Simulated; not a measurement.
# Two states of SrCr$_{2}$

```
CELL_PARAMETERS angstrom
0.05536 4.13619 4.08445
4.18424 0.07164 4.06817
4.16183 4.09751 0.09404
ATOMIC_POSITIONS crystal
Sr 0.00206 0.98509 0.98954
Sr 0.24376 0.22239 0.24962
Cr 0.57982 0.62874 0.65870
Cr 0.10296 0.62642 0.66573
Cr 0.63081 0.62500 0.15409
Cr 0.60555 0.14726 0.65707
```

The numbers come from plane-wave PAW DFT: r2SCAN, 500 eV, 4×4×4 (shifted by 0.5, 0, 0 steps) k points, fermi-dirac occupations (width 0.0229 eV). Nothing was relaxed.

State A: Cr3 along (0.71, 0.70, 0.02), Cr4 along (0.71, 0.70, 0.02), Cr5 along (0.71, 0.70, 0.02), Cr6 along (0.71, 0.70, 0.02) (spinors with spin-orbit coupling). State B: Cr3 along (0.71, 0.70, 0.02), Cr4 along (-0.71, -0.70, -0.02), Cr5 along (0.71, 0.70, 0.02), Cr6 along (-0.71, -0.70, -0.02) (spinors with spin-orbit coupling).

Question: Which state is lower, and how do they differ?

Answer: State B is lower by 340.9 meV an atom at zero smearing.

```
state  free energy (meV/atom)  largest moment in a small sphere (μB)  net moment (μB/cell)  gap on mesh (eV)  pressure (GPa)  largest force (eV/Å)
    A                   340.8                                   3.58                 17.63             metal             9.3                  1.57
    B                     0.0                                   3.51                  0.05             metal             6.1                  0.99
```

Origin: a cell with some sites substituted, so it need not be a known compound. Caveats: the k mesh is coarse if the cell is a metal; atoms or cell far from equilibrium.

Run times: of two timed runs behind this (inputs of 6 atoms), the shorter needed 9.9 min of wall time and the longer 12 min, on 2 threads (processor not recorded). The program was a development build.
